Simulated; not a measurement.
# Te2Pt: a line through an energy map

One line of a two-coordinate grid on Te2Pt (P-3m1, No. 164; 3 atoms in the cell): c/a of the conventional cell is varied, at volume per atom = 25.23 Å³.

Computed with an electronic-structure code (DFT PBEsol, scalar-relativistic, plane waves, PAW, unless a step's input says otherwise).

## Step 1: The structure to begin with

It takes space group P-3m1 (No. 164, trigonal). Conventional cell: a = 4.045 Å, b = 4.045 Å, c = 5.137 Å, α = 90.00°, β = 90.00°, γ = 120.00°. Around Te (site symmetry 3m) lie 3 Pt at 2.70 Å. Pt (site symmetry -3m) has 6 Te at 2.70 Å as nearest neighbours.

Coordinates:

```cif
data_structure
_symmetry_space_group_name_H-M 'P 1'
_symmetry_Int_Tables_number 1
_cell_length_a 4.0446
_cell_length_b 4.0446
_cell_length_c 5.1374
_cell_angle_alpha 90.000
_cell_angle_beta 90.000
_cell_angle_gamma 120.000
_cell_volume 72.78
loop_
_atom_site_label
_atom_site_type_symbol
_atom_site_fract_x
_atom_site_fract_y
_atom_site_fract_z
_atom_site_occupancy
Te1 Te 0.33333 0.66667 0.26203 1
Te2 Te 0.66667 0.33333 0.73797 1
Pt1 Pt 0.00000 0.00000 0.00000 1
```

It is the result of an earlier relaxation at this level (volume 24.26 Å³/atom; gap on the mesh: none (metal)).

## Step 2: What is varied

The energy is mapped over volume and the cell's shape.

First coordinate, volume per atom: 7 values from 21.35 to 27.17 Å³. Second coordinate, c/a of the conventional cell: 7 values from 1.126 to 1.433.

Nothing else is relaxed (fractional coordinates fixed). Energies count from the relaxed crystal. Points are written as (first, second).

## Step 3: The run at (25.23 Å³, 1.126)

Contents of input.yaml:

```yaml
crystal:
  lattice:
    - [4.2658779176, 0.0, 0.0]
    - [-2.1329389588, 3.6943586461, 0.0]
    - [0.0, 0.0, 4.8029519474]
  atoms:
    - { symbol: Te, position: [0.3333333333, 0.6666666667, 0.2620271481] }
    - { symbol: Te, position: [0.6666666667, 0.3333333333, 0.7379728519] }
    - { symbol: Pt, position: [0.0, 0.0, 0.0] }
basis:
  ecutwfc: 420
kpoints:
  mp_grid: { grid: [12, 12, 8] }
hamiltonian:
  xc: pbesol
scf:
  occupations: { method: gaussian, width: 0.15 }
output:
  forces: true
  stress: true
  eigenvalues: true
```

Launch:

```sh
$ dft run input.yaml --threads 1 --pin off --max-ram 2048MiB --backend cpu --events-out ev --progress --plain --runs-dir out
```

The session goes on with these runs: the other points of the line.

Q: Predict the outcome of this session. Wanted: for each run, c/a of the conventional cell; energy; slope; pressure; largest force on an atom.

**Answer**, as computed:

| c/a of the conventional cell | step | energy (meV/atom) | slope (meV/atom per unit) | pressure (GPa) | largest force on an atom (eV/Å) |
| --- | --- | --- | --- | --- | --- |
| 1.126 | 3 | 71 | −753 | −5.87 | 0.22 |
| 1.172 | 4 | 42 | −525 | −5.25 | 0.25 |
| 1.220 | 5 | 22 | −304 | −4.58 | 0.29 |
| 1.270 | 6 | 12 | −93 | −3.87 | 0.34 |
| 1.322 | – | 13 | 103 | −3.15 | 0.40 |
| 1.377 | – | 23 | 281 | −2.44 | 0.48 |
| 1.433 | 7 | 44 | 436 | −1.74 | 0.56 |

Energies count from the relaxed crystal. Rows without a step come from runs not printed here or follow by symmetry. Slopes come from the forces and the stress, not from differences of energies.

**Reading.** The lowest point of the line is at 1.270, 12 meV/atom from the zero. A fit to energies and slopes at the lowest point and its two neighbours puts the minimum at 1.2942, with a curvature of about 3800 meV/atom per (unit)². The highest point, at 1.126, lies 59 meV/atom above the lowest. This is one cut through a surface in two coordinates; the map's lowest point lies off it. Spin-orbit coupling is left out, which matters for the bands of Pt, Te.

Run times: 7 timed runs behind this (inputs of 3 atoms) needed 11 s to 9.8 min of wall time each (median 13 s), on one thread of Arm Neoverse V2. Among them: PBEsol single point (5 runs), 11 to 16 s each; PBEsol cell relaxation, 64 s. This isn't a like-for-like benchmark. The hosts were shared, so the times are rough. The program was a development build.
